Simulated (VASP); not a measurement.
# CsI in VASP 6.6.1, single-point calculation

INCAR

```
IBRION = -1
GGA = PE
ISIF = 2
LCHARG = .FALSE.
NBANDS = 15
PREC = Low
ENCUT = 520
SIGMA = 0.02
EDIFF = 1E-7
NSW = 0
LWAVE = .FALSE.
LREAL = .FALSE.
NELM = 120
ISMEAR = -1
LASPH = .TRUE.
```

KPOINTS

```
KPOINTS created by Atomic Simulation Environment
0
Gamma
6 6 6
0 0 0
```

POSCAR

```
Cs I
 1.0000000000000000
     0.0000000000000000    3.8737447475000000    3.9029438285000002
     3.8737447475000000    0.0000000000000000    3.9029438285000002
     3.8737447475000000    3.8737447475000000    0.0000000000000000
 Cs  I
   1   1
Cartesian
  0.0000000000000000  0.0000000000000000  0.0000000000000000
  3.8737447475000000  3.8737447475000000  3.9029438285000002
```

The recommended PBE PAW datasets give the neutral cell 16 valence electrons.

Command

```
mpirun -np 1 vasp_std
```

OSZICAR

```
N       E                     dE             d eps       ncg     rms          rms(c)
DAV:   1     0.905987480036E+02    0.90599E+02   -0.58821E+03   900   0.860E+02
DAV:   2     0.311107690635E+01   -0.87488E+02   -0.80269E+02  1287   0.136E+02
DAV:   3    -0.550151282246E+01   -0.86126E+01   -0.85798E+01  1180   0.471E+01
DAV:   4    -0.563849374828E+01   -0.13698E+00   -0.13696E+00  1117   0.728E+00
DAV:   5    -0.564014909262E+01   -0.16553E-02   -0.16553E-02  1250   0.823E-01    0.160E+00
DAV:   6    -0.550170951887E+01    0.13844E+00   -0.15143E-01  1117   0.158E+00    0.118E+00
DAV:   7    -0.548950223000E+01    0.12207E-01   -0.12718E-01  1187   0.145E+00    0.681E-01
DAV:   8    -0.550204318987E+01   -0.12541E-01   -0.14193E-02   914   0.619E-01    0.836E-02
DAV:   9    -0.550283968223E+01   -0.79649E-03   -0.13716E-03  1152   0.179E-01    0.674E-02
DAV:  10    -0.550310450256E+01   -0.26482E-03   -0.31026E-04   914   0.953E-02    0.421E-02
DAV:  11    -0.550310651783E+01   -0.20153E-05   -0.55422E-05  1124   0.340E-02    0.485E-03
DAV:  12    -0.550311369269E+01   -0.71749E-05   -0.11046E-05   942   0.201E-02    0.779E-03
DAV:  13    -0.550311382267E+01   -0.12998E-06   -0.61316E-07  1180   0.378E-03    0.225E-03
DAV:  14    -0.550311392564E+01   -0.10297E-06   -0.15421E-07   927   0.226E-03    0.850E-04
DAV:  15    -0.550311398357E+01   -0.57932E-07   -0.32717E-08   821   0.946E-04
   1 F= -.55031140E+01 E0= -.55031140E+01  d E =-.105982E-11
```

Standard output (part)

```
POSCAR found type information on POSCAR CsI
 POSCAR found :  2 types and       2 ions
 LDA part: xc-table for (Slater+PW92), standard interpolation
 POSCAR, INCAR and KPOINTS ok, starting setup
 WAVECAR not read
 entering main loop
```

From OUTCAR

```
k-points           NKPTS =     30   k-points in BZ     NKDIM =     30   number of bands    NBANDS=     15

   NELECT =      16.0000    total number of electrons

   dimension x,y,z NGX =    32 NGY =   32 NGZ =   32
   dimension x,y,z NGXF=    32 NGYF=   32 NGZF=   32

  energy-cutoff  :      520.00
  volume of cell :      117.13
      direct lattice vectors                 reciprocal lattice vectors
     0.000000000  3.873744747  3.902943829    -0.129074070  0.129074070  0.128108428
     3.873744747  0.000000000  3.902943829     0.129074070 -0.129074070  0.128108428
     3.873744747  3.873744747  0.000000000     0.129074070  0.129074070 -0.128108428

 k-points in reciprocal lattice and weights: KPOINTS created by Atomic Simulation Env
   0.00000000  0.00000000  0.00000000       0.005
   0.16666667 -0.00000000  0.00000000       0.037
   0.33333333  0.00000000  0.00000000       0.037
   0.50000000 -0.00000000  0.00000000       0.019
   0.16666667  0.16666667  0.00000000       0.009
   0.33333333  0.16666667  0.00000000       0.037
   0.50000000  0.16666667  0.00000000       0.037
  -0.33333333  0.16666667  0.00000000       0.037
   ...

 E-fermi :  -0.2009

 k-point     1 :       0.0000    0.0000    0.0000
  band No.  band energies     occupation
      1     -20.6085      2.00000
      2     -10.8817      2.00000
      3      -7.4084      2.00000
      4      -7.4083      2.00000
      5      -7.4064      2.00000
      6      -0.6861      2.00000
      7      -0.6766      2.00000
      8      -0.6765      2.00000
      9       3.2503      0.00000
     10       4.9604      0.00000
     11       4.9989      0.00000
     12       4.9989      0.00000
     13       5.5322      0.00000
     14       5.5577      0.00000
     15       8.1671      0.00000

 k-point     2 :       0.1667   -0.0000    0.0000
  band No.  band energies     occupation
      1     -20.6064      2.00000
      2     -10.8924      2.00000
      3      -7.4087      2.00000
      4      -7.4083      2.00000
      5      -7.3960      2.00000
      6      -0.9209      2.00000
      7      -0.7745      2.00000
      8      -0.7707      2.00000
      9       3.7835      0.00000
     10       4.9621      0.00000
     11       5.2356      0.00000
     12       5.2573      0.00000
     13       5.9071      0.00000
     14       5.9379      0.00000
     15       8.8914      0.00000

 k-point     3 :       0.3333    0.0000    0.0000
  band No.  band energies     occupation
      1     -20.6024      2.00000
      2     -10.9137      2.00000
      3      -7.4108      2.00000
      4      -7.4095      2.00000
      5      -7.3726      2.00000
      6      -1.3095      2.00000
      7      -0.9439      2.00000
      8      -0.9430      2.00000
      9       4.7787      0.00000
     10       5.2876      0.00000
     11       5.9651      0.00000
     12       5.9783      0.00000
     13       6.8600      0.00000
     14       6.9038      0.00000
     15       8.6078      0.00000

 ...

  Total        0.2803173      0.2803173      0.1713611      0.0000000     -0.0000000     -0.0000000
  in kB        3.8342131      3.8342131      2.3438967      0.0000000     -0.0000000     -0.0000000
  external PRESSURE =       3.3374409 kB  Pullay stress =       0.0000000 kB

 POSITION                                       TOTAL-FORCE (eV/Angst)
 -----------------------------------------------------------------------------------
      0.00000      0.00000      0.00000        -0.000000     -0.000000      0.000000
      3.87374      3.87374      3.90294         0.000000      0.000000      0.000000
 -----------------------------------------------------------------------------------
    total drift:                                0.000000      0.000000      0.000000

  FREE ENERGIE OF THE ION-ELECTRON SYSTEM (eV)
  ---------------------------------------------------
  free  energy   TOTEN  =        -5.5031139836 eV

  energy  without entropy=       -5.5031139836  energy(sigma->0) =       -5.50311398
```

It converged. Results: gap between bands v and c on the k mesh 3.93 eV; least direct gap on the k mesh 3.93 eV; pressure 0.3 GPa. Band v is the last that the valence electrons fill when counted band by band, and c is the next.

On sound settings PBE gives a gap of 3.93 eV on its mesh and a pressure of 0.3 GPa for the intended cell.

The run took about 23 s on one core of a shared host (Intel Xeon Platinum 8488C) and held 0.16 GiB at most.
